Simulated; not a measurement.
# Relaxation of Ge

The start is Ge, a known structure type filled with other elements, at an estimated volume. Where does it settle when we relax the atoms in a fixed cell, and what is it like there?

All numbers below are computed with an electronic-structure code (DFT, PBEsol, spin-orbit coupling, plane waves, PAW).

## (1) The cell

Cell: a = 4.374 Å, b = 4.300 Å, c = 4.114 Å, α = 93.09°, β = 92.08°, γ = 91.25°. Nearest neighbours (Å): Ge1: 12 Ge at 2.69 to 3.32; Ge2: 12 Ge at 2.80 to 3.16; Ge3: 12 Ge at 2.69 to 3.33; Ge4: 12 Ge at 2.80 to 3.33.

As a file:

```cif
data_structure
_symmetry_space_group_name_H-M 'P 1'
_symmetry_Int_Tables_number 1
_cell_length_a 4.3740
_cell_length_b 4.3002
_cell_length_c 4.1144
_cell_angle_alpha 93.095
_cell_angle_beta 92.082
_cell_angle_gamma 91.246
_cell_volume 77.20
loop_
_atom_site_label
_atom_site_type_symbol
_atom_site_fract_x
_atom_site_fract_y
_atom_site_fract_z
_atom_site_occupancy
Ge1 Ge 0.00943 0.54985 0.47357 1
Ge2 Ge 0.51321 0.03488 0.49748 1
Ge3 Ge 0.98949 0.97263 0.97836 1
Ge4 Ge 0.48691 0.54270 0.02111 1
```

It starts from an earlier solution of the starting cell (checkpoint.read).

## (2) The walk to rest

Input file input.yaml:

```yaml
crystal:
  lattice:
    - [4.37303652, -0.04822678, -0.07935637]
    - [-0.04822678, 4.29831815, -0.11644042]
    - [-0.07609953, -0.11166113, 4.11215059]
  atoms:
    - { symbol: Ge, position: [0.009432, 0.54985, 0.473565] }
    - { symbol: Ge, position: [0.513215, 0.034885, 0.497478] }
    - { symbol: Ge, position: [0.989489, 0.972632, 0.978364] }
    - { symbol: Ge, position: [0.486911, 0.542705, 0.021113] }
kpoints:
  mp_grid: { grid: [4, 4, 5], shift: [0.5, 0.0, 0.0] }
magnetization:
  noncollinear: true
  spin_orbit: true
scf:
  occupations: { method: fermi_dirac }
  lower_state_search: "off"
hamiltonian:
  pseudopotentials: { kind: paw_fr }
  xc: pbesol
basis:
  ecutwfc: 420
  fft_grid_basis: typed
relax:
  max_steps: 80
output:
  forces: true
  stress: true
  eigenvalues: true
  bader: true
  populations: true
  elf: true
  write_potential: true
  volumetric_format: npy
  dos:
    e_range: [-12, 8]
    de: 0.05
    projected: { site_lists: { Ge: [Ge] } }
    method: { smearing: { sigma: 0.1, scheme: gaussian } }
checkpoint:
  read: saved_state
```

Command:

```console
$ dft run input.yaml --threads 2 --pin off --max-ram 3584MiB --backend cpu --events-out ev --progress --plain --runs-dir out
```

What it wrote:

```text
Warning: output.stress: scf.convergence.dr2_threshold = 1e-7 eV (the SCF's general default) is looser than the 4e-10 eV advised for a printed stress (1e-10 eV for each atom of the cell: 4). What an SCF threshold leaves in a stress goes as its square root, and in the free energy as the threshold itself, and one threshold admits the most on a small cell: of the crystals measured, under no hybrid functional and no lock of the moments, on runs that ended without the residual-converged pass, on stresses that held no estimate of that error, the worst erred by over 100 MPa in a component at 1e-7 eV an atom and by under 5 at 1e-10. Every solve of this run answers to scf.convergence.dr2_threshold, and the tensor of one is reported: a single SCF on the reported geometry and on this run's grids (its basis.xc_grid and basis.ecutrho_ratio typed), with scf.convergence.dr2_threshold at 4e-10 eV or tighter, prints it and tightens no other solve. Else set scf.convergence.dr2_threshold to 4e-10 eV or tighter. The threshold is an SCF's pass mark: one that does not reach it within its budget of iterations ends unconverged, or closes short of it on a stop that the run arms, and scf.convergence.dr2_threshold's page says what that costs each kind of run
Warning: checkpoint.read: basis.xc_grid differs: saved 1, current 2 (points along each axis for each point of the dense box; where the key is left out runs that use forces, runs that use the stress, dielectric runs by a finite field, finite-displacement phonons, runs of phonons.displacement_patterns under a GGA or a meta-GGA, phonons by method: dfpt, dielectric runs by the response, runs on support functions, runs on PAW files under a meta-GGA or a hybrid on one, runs at kind: all_electron or under a hybrid on a GGA, runs under a text's formulas of a gradient, and runs on PAW files that evaluate rPW86 or Becke's exchange or LYP's correlation can take a finer level, which can go by the root key accuracy; a number is taken as typed: the saved number, typed, holds this deck to the state's level, where the deck is accepted there); the SCF iterates at this deck's level from the saved density; a trajectory continued from that state goes on on another energy surface; basis.xc_grid: 1, typed and accepted, keeps it on the saved one
Warning: RAYON_NUM_THREADS=2 ignored (pool sized by the plan → 2); use --threads N
Engine: dft, aarch64-unknown-linux-gnu
Pseudopotentials: kind: paw_fr
Pseudopotential: Ge, paw_fr, valence charge 14, recommended cutoff 420 eV (normal), Ge.paw#standard-fr
Functional definition: PBEsol
  exchange = pbesol_x
  correlation = pbesol_c
non-collinear run that drives no moment, with spin-orbit: no starting moment large enough to seed its density (crystal.atoms[].spin), no starting occupations that ask for one, no magnetisation constraint and no magnetic field, so the semilocal B_xc is pinned to zero
Crystal: 4 atoms, lattice volume = 77.202 Å³
Basis set: ecut = 420 eV, 1503 PW (Γ), exchange–correlation on 60×60×60 points (8 copies of the dense FFT grid, shifted against one another)
Bands: 68, of which v1, the nominal top of the filled ones, is band 56 counted from 1 (55 counted from 0)
Symmetry: 1 space group operations + 1 with time reversal
Magnetic group: BNS 1.2 (UNI 2), of the structure as read, at distance tolerance 4.3e-5 Å
k-points: 40 of 80 (time reversal used)
Projection manifold: j_resolved (fully-relativistic pseudo-atomic orbitals)
Non-local potential: Ge, projectors of the file, l = 0: 2, l = 1: 4, l = 2: 6, l = 3: 2
PAW form: soft (Blöchl's): semilocal exchange-correlation on the pseudo side does not see the compensation charge
PAW frozen core: Ge, regenerated for the run's functional, and the local potential with it (the file was generated under x = pbe(κ = 0.804, μ = 0.2195149727645171), c = pbe(β = 0.06672455060314922))
PAW one-centre angular grid: Ge, 590 points (default); XC on 64 Gauss nodes
Initial density: read from a saved state, or passed on in memory by an earlier SCF of this step, an earlier step, the calling program or the single point that the run made first
Initial wavefunctions: pseudopotential atomic-orbital guess
Functional: x = pbesol(κ = 0.804, μ = 0.12345679012345678), c = pbesol(β = 0.046)
iter 1 solved again at ethr=1.35e-6 eV; its pass at ethr=3.10e-3 eV (dr2=7.55e-4 eV) is discarded
SCF iter   1: F=—  HF=-17013.266570 eV  |F-HF|=—  |Δ(HF+E_count)|=         —  Δρ=1.08e-3  dr2=5.79e-4  dr2_m=0.00e0 (ungated)  ethr=1.35e-6  |M|=0.00e0 ∫|m|=0.00e0 μB  |m|>n=0.0e0 m-floor=0.0e0 τ_xc=0.0e0  β_m=0.30  ⟨swp⟩=2.0  Hψ=14979  notcnv=0
preconditioner: auto → Kerker (q_TF=auto, 2.586 Å⁻¹)  [metal: Δε(μ)=0.042 eV  Ē_g=22.102 eV  σ=0.100 eV  W_gap=0.11  n_scr=24 (ndim 8)  ℏωp=31.6 eV  f_vac=0.000  D(μ)=1.39/eV (n_scr^D=6)]
spin=Noncollinear: Kerker preconditioning applied to the charge; magnetization (m_x, m_y, m_z) channels mix plain (no charge-response kernel on spin).
SCF iter   2: F=—  HF=-17013.266057 eV  |F-HF|=—  |Δ(HF+E_count)|=   5.13e-4  Δρ=6.69e-4  dr2=2.50e-4  dr2_m=0.00e0 (ungated)  ethr=1.03e-6  |M|=0.00e0 ∫|m|=0.00e0 μB  |m|>n=0.0e0 m-floor=0.0e0 τ_xc=0.0e0  β_m=0.41  ⟨swp⟩=2.0  Hψ=4328  notcnv=0
SCF iter   3: F=—  HF=-17013.265985 eV  |F-HF|=—  |Δ(HF+E_count)|=   7.12e-5  Δρ=3.38e-4  dr2=7.25e-5  dr2_m=0.00e0 (ungated)  ethr=4.46e-7  |M|=0.00e0 ∫|m|=0.00e0 μB  |m|>n=0.0e0 m-floor=0.0e0 τ_xc=0.0e0  β_m=0.71  ⟨swp⟩=2.0  Hψ=4634  notcnv=0
SCF iter   4: F=—  HF=-17013.265982 eV  |F-HF|=—  |Δ(HF+E_count)|=   3.48e-6  Δρ=4.58e-5  dr2=7.75e-7  dr2_m=0.00e0 (ungated)  ethr=1.29e-7  |M|=0.00e0 ∫|m|=0.00e0 μB  |m|>n=0.0e0 m-floor=0.0e0 τ_xc=0.0e0  β_m=0.85  ⟨swp⟩=2.0  Hψ=3362  notcnv=0
SCF iter   5: F=—  HF=-17013.265982 eV  |F-HF|=—  |Δ(HF+E_count)|=   3.80e-7  Δρ=1.36e-5  dr2=1.00e-7  dr2_m=0.00e0 (ungated)  ethr=1.79e-10  |M|=0.00e0 ∫|m|=0.00e0 μB  |m|>n=0.0e0 m-floor=0.0e0 τ_xc=0.0e0  β_m=0.93  ⟨swp⟩=8.2  Hψ=15138  notcnv=0
SCF iter   6: F=-17013.265982 eV  HF=-17013.265982 eV  |F-HF|=2.60e-9  |Δ(HF+E_count)|=   1.87e-8  Δρ=2.16e-6  dr2=3.68e-9  dr2_m=0.00e0 (ungated)  ethr=1.79e-10  |M|=0.00e0 ∫|m|=0.00e0 μB  |m|>n=0.0e0 m-floor=0.0e0 τ_xc=0.0e0  ⟨swp⟩=6.5  Hψ=12742  notcnv=0
SCF 1 converged in 6 iterations: F = -17013.265982 eV  dr2 = 3.68e-9
relax step   1: F+E_penalty+E_count = -17013.26598225 eV  Δ(F+E_penalty+E_count) = +0.000e0 eV  max|allowed force component| = 4.081e-1 eV/Å  Δτ_max = 0.0000 Å  (6 SCF iters, accepted)
Projection manifold: j_resolved (fully-relativistic pseudo-atomic orbitals)
Initial density: handed on by an earlier stage of this run
Initial wavefunctions: those handed on with the density
iter 1 solved again at ethr=1.73e-5 eV; its pass at ethr=3.10e-3 eV (dr2=9.68e-3 eV) is discarded
SCF iter   1: F=—  HF=-17013.336971 eV  |F-HF|=—  |Δ(HF+E_count)|=         —  Δρ=3.25e-3  dr2=9.48e-3  dr2_m=0.00e0 (ungated)  ethr=1.73e-5  |M|=0.00e0 ∫|m|=0.00e0 μB  |m|>n=0.0e0 m-floor=0.0e0 τ_xc=0.0e0  β_m=0.30  ⟨swp⟩=1.8  Hψ=8560  notcnv=0  defer=70
preconditioner: auto → Kerker (q_TF=auto, 2.586 Å⁻¹)  [metal: Δε(μ)=0.002 eV  Ē_g=22.064 eV  σ=0.100 eV  W_gap=0.01  n_scr=24 (ndim 8)  ℏωp=31.6 eV  f_vac=0.000  D(μ)=1.19/eV (n_scr^D=6)]
spin=Noncollinear: Kerker preconditioning applied to the charge; magnetization (m_x, m_y, m_z) channels mix plain (no charge-response kernel on spin).
SCF iter   2: F=—  HF=-17013.336324 eV  |F-HF|=—  |Δ(HF+E_count)|=   6.47e-4  Δρ=2.54e-3  dr2=6.29e-3  dr2_m=0.00e0 (ungated)  ethr=1.69e-5  |M|=0.00e0 ∫|m|=0.00e0 μB  |m|>n=0.0e0 m-floor=0.0e0 τ_xc=0.0e0  β_m=0.55  ⟨swp⟩=1.0  Hψ=2650  notcnv=0  defer=70
SCF iter   3: F=—  HF=-17013.335021 eV  |F-HF|=—  |Δ(HF+E_count)|=   1.30e-3  Δρ=4.56e-4  dr2=3.35e-4  dr2_m=0.00e0 (ungated)  ethr=1.12e-5  |M|=0.00e0 ∫|m|=0.00e0 μB  |m|>n=0.0e0 m-floor=0.0e0 τ_xc=0.0e0  β_m=0.63  ⟨swp⟩=2.0  Hψ=3032  notcnv=0  defer=70
SCF iter   4: F=—  HF=-17013.334943 eV  |F-HF|=—  |Δ(HF+E_count)|=   7.77e-5  Δρ=1.86e-4  dr2=3.19e-5  dr2_m=0.00e0 (ungated)  ethr=5.98e-7  |M|=0.00e0 ∫|m|=0.00e0 μB  |m|>n=0.0e0 m-floor=0.0e0 τ_xc=0.0e0  β_m=0.71  ⟨swp⟩=2.0  Hψ=3273  notcnv=0  defer=70
SCF iter   5: F=-17013.334935 eV  HF=-17013.334937 eV  |F-HF|=1.33e-6  |Δ(HF+E_count)|=   6.63e-6  Δρ=3.80e-5  dr2=2.14e-6  dr2_m=0.00e0 (ungated)  ethr=1.86e-8  |M|=0.00e0 ∫|m|=0.00e0 μB  |m|>n=0.0e0 m-floor=0.0e0 τ_xc=0.0e0  ⟨swp⟩=11.3  Hψ=22320  notcnv=0
SCF 2 converged in 5 iterations: F = -17013.334935 eV  dr2 = 2.14e-6
relax step   2: F+E_penalty+E_count = -17013.33493550 eV  Δ(F+E_penalty+E_count) = -6.895e-2 eV  max|allowed force component| = 2.652e-1 eV/Å  Δτ_max = 0.0857 Å  (5 SCF iters, dr2 threshold 1.04e-5 eV, accepted)
Projection manifold: j_resolved (fully-relativistic pseudo-atomic orbitals)
SCF iter   1: F=—  HF=-17013.368482 eV  |F-HF|=—  |Δ(HF+E_count)|=         —  Δρ=6.37e-3  dr2=1.99e-2  dr2_m=0.00e0 (ungated)  ethr=6.81e-4  |M|=0.00e0 ∫|m|=0.00e0 μB  |m|>n=0.0e0 m-floor=0.0e0 τ_xc=0.0e0  β_m=0.30  ⟨swp⟩=4.3  Hψ=6480  notcnv=0  defer=42
preconditioner: auto → Kerker (q_TF=auto, 2.586 Å⁻¹)  [metal: Δε(μ)=0.009 eV  Ē_g=22.125 eV  σ=0.100 eV  W_gap=0.02  n_scr=24 (ndim 8)  ℏωp=31.6 eV  f_vac=0.000  D(μ)=1.04/eV (n_scr^D=6)]
spin=Noncollinear: Kerker preconditioning applied to the charge; magnetization (m_x, m_y, m_z) channels mix plain (no charge-response kernel on spin).
SCF iter   2: F=—  HF=-17013.367496 eV  |F-HF|=—  |Δ(HF+E_count)|=   9.86e-4  Δρ=4.93e-3  dr2=1.24e-2  dr2_m=0.00e0 (ungated)  ethr=3.55e-5  |M|=0.00e0 ∫|m|=0.00e0 μB  |m|>n=0.0e0 m-floor=0.0e0 τ_xc=0.0e0  β_m=0.62  ⟨swp⟩=1.0  Hψ=3160  notcnv=0  defer=40
SCF iter   3: F=—  HF=-17013.365878 eV  |F-HF|=—  |Δ(HF+E_count)|=   1.62e-3  Δρ=5.86e-4  dr2=3.07e-4  dr2_m=0.00e0 (ungated)  ethr=2.22e-5  |M|=0.00e0 ∫|m|=0.00e0 μB  |m|>n=0.0e0 m-floor=0.0e0 τ_xc=0.0e0  β_m=0.64  ⟨swp⟩=1.0  Hψ=2634  notcnv=0  defer=40
SCF iter   4: F=—  HF=-17013.365831 eV  |F-HF|=—  |Δ(HF+E_count)|=   4.76e-5  Δρ=2.84e-4  dr2=5.87e-5  dr2_m=0.00e0 (ungated)  ethr=5.48e-7  |M|=0.00e0 ∫|m|=0.00e0 μB  |m|>n=0.0e0 m-floor=0.0e0 τ_xc=0.0e0  β_m=0.73  ⟨swp⟩=2.1  Hψ=4530  notcnv=0  defer=40
SCF iter   5: F=—  HF=-17013.365823 eV  |F-HF|=—  |Δ(HF+E_count)|=   8.20e-6  Δρ=8.44e-5  dr2=9.26e-6  dr2_m=0.00e0 (ungated)  ethr=1.05e-7  |M|=0.00e0 ∫|m|=0.00e0 μB  |m|>n=0.0e0 m-floor=0.0e0 τ_xc=0.0e0  β_m=0.80  ⟨swp⟩=2.0  Hψ=4413  notcnv=0  defer=40
```

(Continued in part 2 of 2.)

The run behind this (4 atoms in its input) took 5.2 min of wall time on 2 threads (processor not recorded). The program was a development build.
